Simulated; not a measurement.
Theory: DFT PBE, scalar-relativistic, plane waves, PAW. Settings: cutoff 420 eV, Γ-centred meshes spaced at most about 0.3 Å⁻¹, and about 0.25 Å⁻¹ or finer for metals (2π included), Gaussian smearing. No spin polarisation.

Temperature and zero-point effects are left out.

Compare these two cells of GeW, each relaxed at this level.

A. Space group P2_13 (No. 198), cubic, a = 5.005 Å. Around Ge lie 4 W at 2.51–2.64 Å, 3 W at 2.79 Å and 6 Ge at 3.09 Å; W has 4 Ge at 2.51–2.64 Å, 3 Ge at 2.79 Å and 6 W at 3.07 Å.

B. Space group P6_3/mmc (No. 194), hexagonal, a = 3.191 Å, c = 7.297 Å. Around Ge lie 6 W at 2.59 Å and 6 Ge at 3.19 Å; W is surrounded by 6 Ge at 2.59 Å.

Task: Which would you expect to be lower, and how large is the difference?

Result: A is lower, by 114 meV/atom. A has the FeSi (B20) type, space group P2_13 (No. 198), 15.7 Å³/atom and no gap on its mesh; B has space group P6_3/mmc (No. 194), 16.1 Å³/atom and no gap. Counting Ge atoms around W (those within 1.25 times the shortest such distance or 1.15 times the sum of covalent radii, 1.27 where that leaves under three), A has W 7 and B has W 6. Even the lower one lies +0.13 eV/atom against the reference forms of the elements (uncorrected), so neither is stable at this level. Both come from invented guesses. The lowest form computed isn't among them: it has Ge and W ordered on bcc sites, space group P4/nmm (No. 129), 15.5 Å³/atom and lies 60 meV/atom below the best shown.

Spin–orbit coupling, which can matter for W, is left out. Cells relaxed within their symmetry can be saddle points. Some structure types and database cells were kept out of the candidates from the start, so a known form may be missing.
